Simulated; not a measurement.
**Structure search for CuSn3**

Method: DFT PBE, scalar-relativistic, plane waves, PAW. All cells share a 420 eV cutoff and Γ-centred k meshes spaced at most about 0.3 Å⁻¹ (about 0.25 or finer for metals, 2π included). No spin polarisation.

Formation energies are uncorrected and refer to the elements' standard structures at the same level. The references include grey tin.

All energies are static (0 K, no zero-point motion). Larger cells and other orderings weren't all tried, so the list isn't exhaustive. For metals, differences of a few meV/atom aren't resolved.

Invented guesses and database cells were relaxed alike, and ends that match in structure were merged. ΔE counts from the first row. Coordination counts all near atoms (those within 1.25 times the shortest distance at each site; a plus sign parts nearer from farther groups; a slash parts the counts of unlike sites). The ends were matched against large subsets of the Crystallography Open Database and the Materials Project, so a missing match doesn't prove that a structure is unreported.

```tsv
#	reached from	type and space group	atoms	Å³/atom	coordination	ΔE (meV/atom)	gap on mesh (eV)	in databases
1	Cu and Sn ordered on fcc sites	P4/mmm (No. 123)	4	23.4	Cu 8+4, Sn 12/4+9	0	0.00	no match
2	Cu and Sn ordered on hcp sites	P-6m2 (No. 187)	4	24.1	Cu 6+6, Sn 12/3+9	26	0.00	no match
3	Cu and Sn ordered on diamond sites	P-4m2 (No. 115)	4	29.9	Cu 4, Sn 2+2/4	119	0.00	no match
4	Cu and Sn ordered on fcc sites	P4/mmm (No. 123)	4	23.9	Cu 12, Sn 12	122	0.00	no match
5	a Materials Project cell	TiAl3 (D0_22), I4/mmm (No. 139)	4	23.9	Cu 12, Sn 12	123	0.00	Materials Project
6	Cu3Au (L1_2) type (Pm-3m)	Cu3Au (L1_2), Pm-3m (No. 221)	4	24.0	Cu 12, Sn 12	125	0.00	no match
7	A15 type (Pm-3n)	A15, Pm-3n (No. 223)	8	24.5	Cu 12, Sn 2+12	187	0.00	no match
8	ReO3 type (Pm-3m)	ReO3, Pm-3m (No. 221)	4	33.6	Cu 6, Sn 2	340	0.00	no match
```

The lowest: Space group P4/mmm (No. 123), tetragonal, a = 3.307 Å, c = 8.567 Å. Around Cu lie 8 Sn at 2.91 Å and 4 Cu at 3.31 Å; Sn on a site of symmetry 4mm is surrounded by 4 Cu at 2.91 Å and 9 Sn at 3.31–3.47 Å; Sn on a site of symmetry 4/mmm is surrounded by 12 Sn at 3.31–3.47 Å. Its energy over the elements is +0.11 eV/atom. The separate elements lie lower, so it is unstable against them. It is an invented cell; the lowest one relaxed from a database has the TiAl3 (D0_22) type, space group I4/mmm (No. 139) and lies 123 meV/atom higher.

```cif
data_structure
_symmetry_space_group_name_H-M 'P 1'
_symmetry_Int_Tables_number 1
_cell_length_a 3.3070
_cell_length_b 3.3070
_cell_length_c 8.5673
_cell_angle_alpha 90.000
_cell_angle_beta 90.000
_cell_angle_gamma 90.000
_cell_volume 93.69
loop_
_atom_site_label
_atom_site_type_symbol
_atom_site_fract_x
_atom_site_fract_y
_atom_site_fract_z
_atom_site_occupancy
Cu1 Cu 0.50000 0.50000 0.00000 1
Sn1 Sn 0.00000 0.00000 0.79871 1
Sn2 Sn 0.00000 0.00000 0.20129 1
Sn3 Sn 0.50000 0.50000 0.50000 1
```

The second: Space group P-6m2 (No. 187), hexagonal, a = 3.414 Å, c = 9.550 Å. Around Cu lie 6 Sn at 2.77 Å and 6 Cu at 3.41 Å; around Sn on a site of symmetry -6m2 lie 12 Sn at 3.41–3.44 Å; Sn on a site of symmetry 3m is surrounded by 3 Cu at 2.77 Å and 9 Sn at 3.41–3.44 Å. Counting all near atoms, the first has Cu 8+4, Sn 12/4+9 and the second has Cu 6+6, Sn 12/3+9. Cells relaxed within their symmetry can be saddle points.

```cif
data_structure
_symmetry_space_group_name_H-M 'P-6m2'
_symmetry_Int_Tables_number 187
_cell_length_a 3.4135
_cell_length_b 3.4135
_cell_length_c 9.5503
_cell_angle_alpha 90.000
_cell_angle_beta 90.000
_cell_angle_gamma 120.000
_cell_volume 96.37
loop_
_atom_site_label
_atom_site_type_symbol
_atom_site_symmetry_multiplicity
_atom_site_Wyckoff_symbol
_atom_site_fract_x
_atom_site_fract_y
_atom_site_fract_z
_atom_site_occupancy
Cu1 Cu 1 a 0.00000 0.00000 0.00000 1
Sn1 Sn 1 b 0.00000 0.00000 0.50000 1
Sn2 Sn 2 h 0.33333 0.66667 0.20422 1
```

Some structure types and database cells were kept out of the candidates from the start, so a known form may be missing.
